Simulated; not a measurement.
PdPt3Se8 (P-1) at 3 levels of theory

One geometry, relaxed with PBE; plane waves with PAW potentials, scalar-relativistic. No spin polarisation. Gaps are the least over mesh and band path; pressure is positive in compression.

```yaml
crystal:
  lattice:
    - [5.75116, 0.00002, 0.00094]
    - [0.00309, 5.91377, 0.00795]
    - [0.03586, 0.04636, 9.33336]
  atoms:
    - { symbol: Pd, position: [0.50000, 0.50000, 0.00000] }
    - { symbol: Pt, position: [0.00000, 0.00000, 0.00000] }
    - { symbol: Pt, position: [0.50000, 0.00000, 0.50000] }
    - { symbol: Pt, position: [0.00000, 0.50000, 0.50000] }
    - { symbol: Se, position: [0.88650, 0.12101, 0.58004] }
    - { symbol: Se, position: [0.61264, 0.87922, 0.07952] }
    - { symbol: Se, position: [0.38746, 0.37894, 0.41999] }
    - { symbol: Se, position: [0.11080, 0.62231, 0.91980] }
    - { symbol: Se, position: [0.11350, 0.87899, 0.41996] }
    - { symbol: Se, position: [0.38736, 0.12078, 0.92048] }
    - { symbol: Se, position: [0.61254, 0.62106, 0.58001] }
    - { symbol: Se, position: [0.88920, 0.37769, 0.08020] }
```

```json
{"level": "PBE", "cutoff (eV)": "420", "k mesh": "6×6×4", "gap (eV)": "1.08", "pressure (GPa)": "0.0"}
{"level": "r2SCAN", "cutoff (eV)": "500", "k mesh": "6×6×4", "gap (eV)": "1.25", "pressure (GPa)": "-2.1"}
{"level": "PBEsol", "cutoff (eV)": "420", "k mesh": "6×6×4", "gap (eV)": "1.04", "pressure (GPa)": "-3.3"}
```

Spin-orbit coupling matters for the bands of heavy elements and is left out. The cell holds layers, chains or molecules and no dispersion correction was added, so their binding is poorly described.

It was reached by relaxing an invented guess, and it needn't be the stable form of this composition.

Wall time of the runs with 12 atoms in the input, where recorded: PBE single point, 3.2 min; PBEsol single point, 3.7 min; r2SCAN single point, 5 min; PBE cell relaxation, 5.2 min. They ran on 4 threads of Intel Xeon at 2.7 GHz. Launch command: `dft run input.yaml --threads 4 --pin off --max-ram 8192MiB --backend cpu --events-out ev --progress --plain --runs-dir out`. The times give a sense of scale, and aren't a controlled comparison. The hosts were shared, so the times are rough. The program was a development build.
